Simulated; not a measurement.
A trial structure of RbVSn was built thus: close-packed layers stacked ABC (P3m1, No. 156) (elements of the layers in order: Rb Sn V). Its size is a rough estimate.

```cif
data_structure
_symmetry_space_group_name_H-M 'P 1'
_symmetry_Int_Tables_number 1
_cell_length_a 3.6616
_cell_length_b 3.6616
_cell_length_c 7.6190
_cell_angle_alpha 90.000
_cell_angle_beta 90.000
_cell_angle_gamma 120.000
_cell_volume 88.47
loop_
_atom_site_label
_atom_site_type_symbol
_atom_site_fract_x
_atom_site_fract_y
_atom_site_fract_z
_atom_site_occupancy
Rb1 Rb 0.00000 0.00000 0.00000 1
V1 V 0.66667 0.33333 0.63976 1
Sn1 Sn 0.33333 0.66667 0.37543 1
```

Computed with DFT PBE, scalar-relativistic, plane waves, PAW. Cutoff 420 eV, Gaussian smearing, Γ-centred meshes. Cell and atoms relax first on a coarse mesh and then on a finer one. In between, the cell is made exact in the group found at 0.06 Å. In metals the finer mesh still leaves noise of several meV/atom or more. The steps can't lower the symmetry of their start. Collinear spin, starting moments V 2.0 μB.

A guess keeps its type if space group and coordination stay and the shape of the cell changes little (axis ratios within about 15 %, angles within 6°); the volume may change.

Task: Will the relaxed cell still be of the starting type?

Result: It keeps its type. The symmetry stays P3m1 (No. 156). The volume per atom grows by 4.4 %, from 29.5 to 30.8 Å³. The shortest distance goes from 2.92 Å (V–Sn) to 2.83 Å (V–Sn). The ratio c/a of the conventional cell changes by a factor of 1.12. Counting neighbours within 15 % of an atom's shortest distance, the start has Rb 12, Sn 3, V 3 and the end Rb 12, Sn 3, V 3.

The last run used collinear spin, a 12×12×6 mesh (in the run's order of axes) for its 3-atom cell and Gaussian smearing of 0.10 eV. The magnetic state reached may not be the lowest. A structure relaxed within its symmetry needn't be a true minimum.

Wall times with 3 atoms in the input, where recorded: PBE single point, 22 s; PBE cell relaxation (2 runs), 74 s to 16 min each. They ran on one thread of Intel Xeon at 2.5 GHz (Skylake/Cascade Lake). Launch command: `dft run input.yaml --threads 1 --pin off --max-ram 2560MiB --backend cpu --events-out ev --progress --plain --runs-dir out`. The times give a sense of scale, and aren't a controlled comparison. The hosts were shared, so the times are rough. The program was a development build.
